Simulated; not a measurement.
**MnSi (rocksalt type): how the settings move a single-point run**

Aim: see which settings change the result for MnSi (rocksalt type), by how much, and at what cost.

Program: an electronic-structure code. Level of theory: reference: DFT, r2SCAN, all-electron LAPW, scalar-relativistic. These are calculated values, not measurements.

1 further run of the same task is left out (for a known fault of the program).

## 1. The starting structure

Symmetry: Fm-3m, No. 225, cubic system. The conventional cell has a = 4.043 Å, b = 4.043 Å, c = 4.043 Å, α = 90.00°, β = 90.00°, γ = 90.00°. Mn (site symmetry m-3m) is surrounded by 6 Si at 2.02 Å. Si (site symmetry m-3m) is surrounded by 6 Mn at 2.02 Å.

Coordinates:

```
CELL_PARAMETERS angstrom
0.00000 2.02130 2.02130
2.02130 0.00000 2.02130
2.02130 2.02130 0.00000
ATOMIC_POSITIONS crystal
Mn 0.00000 0.00000 0.00000
Si 0.50000 0.50000 0.50000
```

## 2. Baseline

The input, input.yaml:

```yaml
crystal:
  lattice:
    - [0.0, 2.0212956577, 2.0212956577]
    - [2.0212956577, 0.0, 2.0212956577]
    - [2.0212956577, 2.0212956577, 0.0]
  atoms:
    - { symbol: Mn, position: [0.0, 0.0, 0.0], spin: 3.0 }
    - { symbol: Si, position: [0.5, 0.5, 0.5] }
magnetization:
  spin_polarized: true
kpoints:
  mp_grid: { grid: [14, 14, 14] }
scf:
  occupations: { method: fermi_dirac, width: 0.08 }
hamiltonian:
  xc: r2scan
  pseudopotentials: { kind: all_electron, lapw: { basis_error: 0.001 } }
output:
  forces: true
  stress: true
  eigenvalues: true
  populations: true
```

Launch:

```
$ dft run input.yaml --threads 1 --pin off --max-ram 3072MiB --backend cpu --events-out ev --progress --plain --runs-dir out
```

Excerpt of the output:

```text
[...]
Basis set: ecut = 413.55967989625196 eV, 331 PW (Γ), exchange–correlation at level 3
[...]
Magnetic group: BNS 225.116 (UNI 1618), of the structure as read, at distance tolerance 2.5e-5 Å
k-points: 104 of 2744
[...]
SCF iter   1: F=—  HF=-39424.253099 eV  |F-HF|=—  |Δ(HF+E_count)|=         —  Δρ=5.01e-2 (↑3.62e-2 ↓5.01e-2)  dr2=1.57e-1  dr2_τ=2.92e-1  dr2_m=2.42e-1  M=1.879 μB ∫|m|=2.146 μB  β_m=0.80  ethr=5.94e-4  ⟨swp⟩=2.8  Hψ=26648  notcnv=0
[...]
preconditioner: auto → none  [metal: Δε(μ)=0.024 eV  Ē_g=12.929 eV  σ=0.080 eV  W_gap=0.07  n_scr=8 (ndim 8)  ℏωp=30.3 eV  f_vac=0.000  D(μ)=0.87/eV (n_scr^D=8)  sad-step TF]
SCF iter   2: F=—  HF=-39425.100505 eV  |F-HF|=—  |Δ(HF+E_count)|=         —  Δρ=4.60e-2 (↑3.32e-2 ↓4.60e-2)  dr2=7.89e-2  dr2_τ=5.81e-1  dr2_m=2.18e-1  M=1.294 μB ∫|m|=1.528 μB  β_m=0.78  ethr=5.82e-4  ⟨swp⟩=2.0  Hψ=11441  notcnv=0
[...]
SCF iter  12: F=—  HF=-39425.197781 eV  |F-HF|=—  |Δ(HF+E_count)|=   3.55e-8  Δρ=3.34e-6 (↑3.00e-6 ↓3.34e-6)  dr2=1.24e-9  dr2_τ=1.28e-9  dr2_m=6.72e-10  M=0.963 μB ∫|m|=1.117 μB  β_m=1.00  ethr=1.99e-11  ⟨swp⟩=3.0  Hψ=11066  notcnv=0  κ⁻¹=5.9e-9(r=8)
SCF iter  13: F=-39425.197781 eV  HF=-39425.197781 eV  |F-HF|=7.86e-10  |Δ(HF+E_count)|=   1.05e-8  Δρ=1.58e-6 (↑1.58e-6 ↓1.29e-6)  dr2=3.68e-10  dr2_τ=4.76e-10  dr2_m=1.20e-10  M=0.963 μB ∫|m|=1.117 μB  ethr=4.61e-12  ⟨swp⟩=3.0  Hψ=11564  notcnv=0
[...]
SCF converged after 13 iterations
Magnetization: 0.9626 μB (13.9813 up, 13.0187 down)
[...]
Free energy (F): -39425.197781 eV
[...]
E sigma→0 (E₀):  -39425.185774 eV
[...]
Fermi energy:    25.517633 eV
[...]
  P = ⅓ Tr σ = 177.9856 GPa (1779.856 kbar)
[...]
```

Run time: 74 s. Hardware: 1 thread of Arm Neoverse V1, shared host; peak memory 0.7 GiB.

## 3. Variant: lower_state_search off

Edit input.yaml of step 2 so:

```diff
@@ -14,2 +14,3 @@
   occupations: { method: fermi_dirac, width: 0.08 }
+  lower_state_search: "off"
 hamiltonian:
```

Launch:

```
$ dft run input.yaml --threads 1 --pin off --max-ram 3072MiB --backend cpu --events-out ev --progress --plain --runs-dir out
```

Output, cut to the lines that bear on the results:

```text
Mn: projections on atomic orbitals take those of the free atom 1s2 2s2 2p6 3s2 3p6 3d5 4s2, of charge +0.00 (hamiltonian.pseudopotentials.projection_atoms)
Si: projections on atomic orbitals take those of the free atom 1s2 2s2 2p6 3s2 3p2, of charge +0.00 (hamiltonian.pseudopotentials.projection_atoms)
LAPW: plane waves up to 10.419 Å⁻¹, error target 1.0e-3 eV per atom; small_component_spin mean_spin; Si in spheres of 0.939 Å, 12 of its electrons in bands, Dirac shells []; Mn in spheres of 1.083 Å, 15 of its electrons in bands, Dirac shells []
[...]
Pseudopotentials: kind: all_electron
Pseudopotential: Mn, LAPW, valence charge 15, Koelling and Harmon's equation, gaussian nucleus
Pseudopotential: Si, LAPW, valence charge 12, Koelling and Harmon's equation, gaussian nucleus
Functional definition: r2SCAN
[...]
Crystal: 2 atoms, lattice volume = 16.517 Å³
Basis set: ecut = 413.55967989625196 eV, 331 PW (Γ), exchange–correlation at level 3
Bands: 19, of which v1, the nominal top of the filled ones, is band 14 counted from 1 (13 counted from 0)
Symmetry: 48 space group operations
Space group: Fm-3m (ITA 225), of the structure as read, at distance tolerance 2.5e-5 Å
Magnetic group: BNS 225.116 (UNI 1618), of the structure as read, at distance tolerance 2.5e-5 Å
k-points: 104 of 2744
[...]
Starting moments: Σ|m| = 3 μB on 1 of 2 sites
[...]
this state was not tested for a lower state beside it, because the mixer in use, unlike msr1, does not test its closes by its own steps (another_mixer; see scf.mixing.algorithm and scf.lower_state_search)
SCF converged after 18 iterations
Magnetization: 0.9626 μB (13.9813 up, 13.0187 down)
Absolute magnetization: 1.1169 μB (∫|ρ↑−ρ↓|)
Spin contamination: 0.0239 ħ² per cell (⟨S²⟩ above its minimum at these occupations)
Per-site moments (μB) at R_I (Å): [(1.0211965799949603, 1.0825662326205725), (-0.03637197686430582, 0.9387293949597753)]
Free energy (F): -39425.197793 eV
[...]
E sigma→0 (E₀):  -39425.185786 eV
Entropy (-TS):   -0.024012 eV (-12.006 meV/atom)
Fermi energy:    25.517613 eV
[...]
--- Forces (eV/Å), atoms counted from 1 ---
  atom   1  Mn     0.00000000    -0.00000000     0.00000000
  atom   2  Si     0.00000000    -0.00000000    -0.00000000
[...]
--- Stress (GPa, compression-positive) ---
      177.985790       0.000000       0.000000
        0.000000     177.985790      -0.000000
        0.000000      -0.000000     177.985790
  P = ⅓ Tr σ = 177.9858 GPa (1779.858 kbar)
--- Band table (eV; the first three rows and the last of 208) ---
  k-point 0 ↑: bands = ["-112.5855", "-66.7131", "-66.7131", "-66.7131", "-57.3966", "-24.9779", "-24.9779", "-24.9779", "9.2635", "21.4577", "21.4577", "21.4577", "22.3411", "22.3411", "32.9939", "32.9939", "32.9939", "37.5240", "40.1271"]
[...]
--- Löwdin populations: 2 sites ---
  site symbol       q [e]    m [muB]
     0     Mn     24.9484     1.0771
     1     Si     13.8280    -0.0935
  spilling = 0.005732 (of n_electrons = 39.000000)
```

Run time: 98 s. Hardware: 1 thread of Arm Neoverse V1, shared host; peak memory 0.69 GiB.

Changing the search for lower states leaves the energy as it was (0.0 meV/atom). Cost: 18 SCF cycles against 13.

## 4. Variant: occupations.width 0.05

Edit input.yaml of step 2 so:

```diff
@@ -13,3 +13,3 @@
 scf:
-  occupations: { method: fermi_dirac, width: 0.08 }
+  occupations: { method: fermi_dirac, width: 0.05 }
 hamiltonian:
```

Launch:

```
$ dft run input.yaml --threads 1 --pin off --max-ram 3072MiB --backend cpu --events-out ev --progress --plain --runs-dir out
```

Output, cut to the lines that bear on the results:

```text
Mn: projections on atomic orbitals take those of the free atom 1s2 2s2 2p6 3s2 3p6 3d5 4s2, of charge +0.00 (hamiltonian.pseudopotentials.projection_atoms)
Si: projections on atomic orbitals take those of the free atom 1s2 2s2 2p6 3s2 3p2, of charge +0.00 (hamiltonian.pseudopotentials.projection_atoms)
LAPW: plane waves up to 10.419 Å⁻¹, error target 1.0e-3 eV per atom; small_component_spin mean_spin; Si in spheres of 0.939 Å, 12 of its electrons in bands, Dirac shells []; Mn in spheres of 1.083 Å, 15 of its electrons in bands, Dirac shells []
[...]
[... 4 set-up lines as earlier in the session ...]
[...]
Crystal: 2 atoms, lattice volume = 16.517 Å³
[...]
Free energy (F): -39425.190341 eV
[...]
E sigma→0 (E₀):  -39425.185399 eV
Entropy (-TS):   -0.009885 eV (-4.942 meV/atom)
Fermi energy:    25.515548 eV
[...]
--- Forces (eV/Å), atoms counted from 1 ---
  atom   1  Mn    -0.00000000    -0.00000000     0.00000000
  atom   2  Si     0.00000000    -0.00000000    -0.00000000
[...]
--- Stress (GPa, compression-positive) ---
      177.875207      -0.000000       0.000000
       -0.000000     177.875207      -0.000000
        0.000000      -0.000000     177.875207
  P = ⅓ Tr σ = 177.8752 GPa (1778.752 kbar)
--- Band table (eV; the first three rows and the last of 208) ---
  k-point 0 ↑: bands = ["-112.5853", "-66.7129", "-66.7129", "-66.7129", "-57.3963", "-24.9775", "-24.9775", "-24.9775", "9.2645", "21.4582", "21.4582", "21.4582", "22.3420", "22.3420", "32.9949", "32.9949", "32.9949", "37.5236", "40.1277"]
[...]
--- Löwdin populations: 2 sites ---
  site symbol       q [e]    m [muB]
     0     Mn     24.9483     1.0758
     1     Si     13.8281    -0.0946
  spilling = 0.005735 (of n_electrons = 39.000000)
```

Wall time 81 s (1 thread of Arm Neoverse V1, shared host); peak memory 0.69 GiB.

Changing the smearing hardly moves the energy: +0.2 meV/atom.

## 5. All runs together

| run | ending | energy change | pressure (GPa) | abs. moment (μB) | force (eV/Å) | cycles | time |
| --- | --- | --- | --- | --- | --- | --- | --- |
| reference | converged | 0 | 178.0 | 1.12 | 0.00 | 13 | 74 s |
| 1: lower_state_search off | converged | 0.0 meV/atom | 178.0 | 1.12 | 0.00 | 18 | 98 s |
| 2: occupations.width 0.05 | converged | +0.2 meV/atom (σ→0) | 177.9 | 1.12 | 0.00 | 13 | 81 s |

Residual by cycle in the longest SCF loop of each run; runs are numbered as in the table. The quantity is the density residual dr2, in eV.

| cycle | reference | run 1 | run 2 |
| --- | --- | --- | --- |
| 1 | 0.157 | 0.208 | 0.158 |
| 3 | 0.0284 | 0.0254 | 0.0285 |
| 4 | 0.00351 | 8.2e-4 | 0.00344 |
| 6 | 5.2e-4 | 8.1e-6 | 5.3e-4 |
| 7 | 3.6e-5 | 4.9e-6 | 3.4e-5 |
| 9 | 6.9e-7 | 9.3e-5 | 9.7e-7 |
| 10 | 8.7e-8 | 1.5e-4 | 7.1e-8 |
| 12 | 1.2e-9 | 5.3e-5 | 1.1e-9 |
| 13 | 3.7e-10 | 7.1e-6 | 4.9e-10 |
| 15 | - | 2.6e-8 | - |
| 16 | - | 3.0e-9 | - |
| 18 | - | 4.9e-11 | - |

The pressure spans 177.9 to 178.0 GPa over the reference and the converged variants. The structure is not at rest: the sound run finds 178 GPa, so these are no properties of the relaxed crystal. 
